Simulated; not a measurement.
**Structures of NbP3: which is lowest?**

Plane-wave DFT with scalar-relativistic PAW potentials, cutoff 420 eV, Γ-centred meshes chosen by cell and gap, Gaussian smearing with energies taken to zero width. Every cell was relaxed (cell and atoms) in a run of its own, within the symmetry of its start. Functional: PBE.

Relaxed structures (starts from databases or built by putting these elements on another compound's sites):
A. R-3m, 4 atoms in the computed cell, a = 5.241 Å, c = 11.647 Å; sites (symmetry × multiplicity) Nb -3m × 3, P .2/m × 9; start: built
B. P6/mmm, 4 atoms in the computed cell, a = 4.480 Å, c = 4.865 Å; sites (symmetry × multiplicity) Nb 6/mmm × 1, P -6m2 × 2 + 6/mmm × 1; start: built
C. I4/mmm, 4 atoms in the computed cell, a = 3.703 Å, c = 8.658 Å; sites (symmetry × multiplicity) Nb 4/mmm × 2, P -4m2 × 4 + 4/mmm × 2; start: built

Q: Rank them by energy. Could pressure change the order?

A:
```csv
structure,group,E − E(lowest) (meV/atom),V (Å³/atom),gap on mesh (eV)
C,I4/mmm,0.0,14.84,0.00
A,R-3m,93,23.09,0.00
B,P6/mmm,173,21.14,0.00
```

C is lowest, 93 meV/atom under A. The lowest is also the densest of these, so pressure wouldn't bring one of the others in at first order. Other structures may lie lower than all of these, and vibrations aren't counted.

Timing: 3 timed runs behind this (PBE cell relaxation; inputs of 4 atoms) took 17 to 86 s of wall time each, on one thread of Intel Xeon 6975P-C (Granite Rapids). Launch command: `dft run input.yaml --threads 1 --pin off --max-ram 2560MiB --backend cpu --events-out ev --progress --plain --runs-dir out`. The hosts were shared with other jobs. The program was a development build.
